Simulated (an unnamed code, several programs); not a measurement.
NaLaS2 as one 4-atom ordering (P4/mmm) on the rocksalt lattice, relaxed with r2SCAN in the unnamed code (plane waves, PAW): space group P4/mmm (No. 123), tetragonal; a = 4.196 Å, c = 5.653 Å in the conventional setting, 24.89 Å³ an atom. Around Na lie 6 S at 2.83–2.97 Å; around S lie 2 Na at 2.83 Å and 4 La at 2.97 Å; around La lie 6 S at 2.83–2.97 Å; around S lie 2 La at 2.83 Å and 4 Na at 2.97 Å. The cell was then scaled with its shape and fractional coordinates held, which makes it stiffer than a relaxed compression. These are computed values for a spin-unpolarised cell that may be hypothetical; none is a measurement.

```tsv
V (Å³/atom)	E (meV/atom)
23.395	19.33
24.888	0.00
25.634	4.12
26.381	15.66
```

(1) Pass a cubic E = c₀ + c₁u + c₂u² + c₃u³, with u = V − 25.075 Å³, through these points.

(2) Where is the minimum, and what bulk modulus follows?

(3) Predict the energy and the pressure at the withheld volume, 24.141 Å³.

Answers

(1) c₀ = 0.26, c₁ = +2.845, c₂ = 7.548, c₃ = -0.5362 (meV and Å³).

(2) dE/du = 0 at u = -0.185, so V₀ = 24.89 Å³. B = V₀ d²E/dV² = 24.89 × (2c₂ + 6c₃u) = 24.89 × 15.690 = 391 meV/Å³, and 1 meV/Å³ is 0.16022 GPa: 63 GPa. A third-order Birch-Murnaghan fit to all five points gives 24.89 Å³ and 62 GPa.

(3) With u = -0.934: E ≈ 4.62 meV and P = −dE/dV ≈ +2.03 GPa. The run gives 4.57 meV and, from its stress, +2.02 GPa.

Cost: 5 of the runs behind this (r2SCAN single point; inputs of 4 atoms) took 4.6 to 5 s of wall time each (median 4.9 s), on 2 threads of Arm Neoverse V2. Launch command: `dft run input.yaml --threads 2 --pin off --max-ram 2764MiB --backend cpu --events-out ev --progress --plain --runs-dir out`. The hosts were shared with other jobs. The unnamed code was a development build.
